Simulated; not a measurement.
A crystal relaxed with r2SCAN+rVV10 in a PAW code has space group R3m:H (No. 160) and a = 4.008 Å, c = 18.732 Å.

```json
{"atom": "Sn", "site": "3a", "x": "0.6667", "y": "0.3333", "z": "0.3333"}
{"atom": "Xx", "site": "3a", "x": "0.3333", "y": "0.6667", "z": "0.2426"}
{"atom": "Xx", "site": "3a", "x": "0.6667", "y": "0.3333", "z": "0.0909"}
```

r2SCAN gives an indirect gap of 2.69 eV, from Γ–S₀ (0.60 of the way from Γ) to L; the least direct gap is 2.97 eV at H₀–L (0.10 of the way from H₀). The HSE06 gap is indirect, 3.23 eV (Γ–S₀ (0.60 of the way from Γ) to L), below the direct gap of 3.54 eV at H₀–L (0.10 of the way from H₀). The PBE gap is indirect, 2.48 eV (Γ–S₀ (0.60 of the way from Γ) to L), below the direct gap of 2.78 eV at H₀–L (0.10 of the way from H₀). Meshes: r2SCAN 8×8×8, HSE06 6×6×6, PBE 8×8×8. r2SCAN's ε∞ is 4.7 along x and y, 3.6 along z.

Question: Which element is Xx?
A. I
B. F
C. Cl
D. Br

Answer: C. Xx is Cl: SnCl₂, 3R-MoS2 type. Sn is surrounded by 6 Cl at 2.87 Å; Cl is surrounded by 3 Sn at 2.87 Å.

(Calculated; spin-unpolarised; the phase may be known or hypothetical.)

Spin-orbit coupling is left out, which matters wherever the heavy atoms make up the band edges.

Where an edge lies off the special points, it is a point of the mesh or the k point where a search put PBE's edge or least direct gap, reused for the other functionals, whose own edges may lie a little apart; PBE's own value is read along its path and can be a few hundredths of an eV high.

Timing: 8 timed runs behind this (inputs of 3 atoms) took 6.2 s to 7 min of wall time each (median 70 s), on 2 threads (processor not recorded). Among them: PBE band structure, 8.3 s; r2SCAN single point, 15 s; r2SCAN+rVV10 relaxation, 77 s; HSE06 single point, 7 min. This isn't a like-for-like benchmark. The program was a development build.
